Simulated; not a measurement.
The calculation used DFT PBE, scalar-relativistic, plane waves, PAW. Settings: cutoff 420 eV, Γ-centred meshes spaced at most about 0.3 Å⁻¹, and about 0.25 Å⁻¹ or finer for metals (2π included), Gaussian smearing. No spin polarisation.

Temperature and zero-point effects are left out.

Two relaxed structures of MgCd3O:

A. Space group P4mm (No. 99), tetragonal, a = 4.343 Å, c = 5.426 Å. Around Mg lie 8 Cd at 3.08–3.25 Å, 4 O at 3.67 Å and 4 Cd at 3.71 Å; Cd on a site of symmetry 4mm is surrounded by 1 O at 2.21 Å, 4 Mg at 3.08 Å and 4 Cd at 3.11 Å; Cd on a site of symmetry 2mm is surrounded by 2 O at 2.39 Å, 6 Cd at 3.07–3.11 Å, 2 Mg at 3.25 Å and 2 Mg at 3.71 Å; O is surrounded by 1 Cd at 2.21 Å, 4 Cd at 2.39 Å, 1 Cd at 3.21 Å and 4 Mg at 3.67 Å.

B. Space group P4mm (No. 99), tetragonal, a = 4.101 Å, c = 7.607 Å. Around Mg lie 1 Cd at 2.79 Å and 4 Cd at 2.99 Å; Cd on a site of symmetry 2mm is surrounded by 2 O at 2.39 Å, 4 Cd at 2.90 Å, 2 Mg at 2.99 Å and 2 Cd at 3.34 Å; Cd on a site of symmetry 4mm has 1 Mg at 2.79 Å, 4 O at 3.23 Å and 4 Cd at 3.34 Å; O has 4 Cd at 2.39 Å and 4 Cd at 3.23 Å.

Question: Which form is favoured at zero pressure, and by what margin per atom?

Answer: A is lower, by 160 meV/atom. A has space group P4mm (No. 99), 20.5 Å³/atom and no gap on its mesh; B has space group P4mm (No. 99), 25.6 Å³/atom and no gap. Counting Cd or Mg atoms around O (for each partner element, those within 1.25 times its shortest distance or 1.15 times the sum of covalent radii, where it is the nearest in units of that sum or under 1.3), A has O 5 and B has O 4. The denser one is the lower, and pressure would at first widen the difference. Both come from invented guesses.

Cells relaxed within their symmetry can be saddle points.
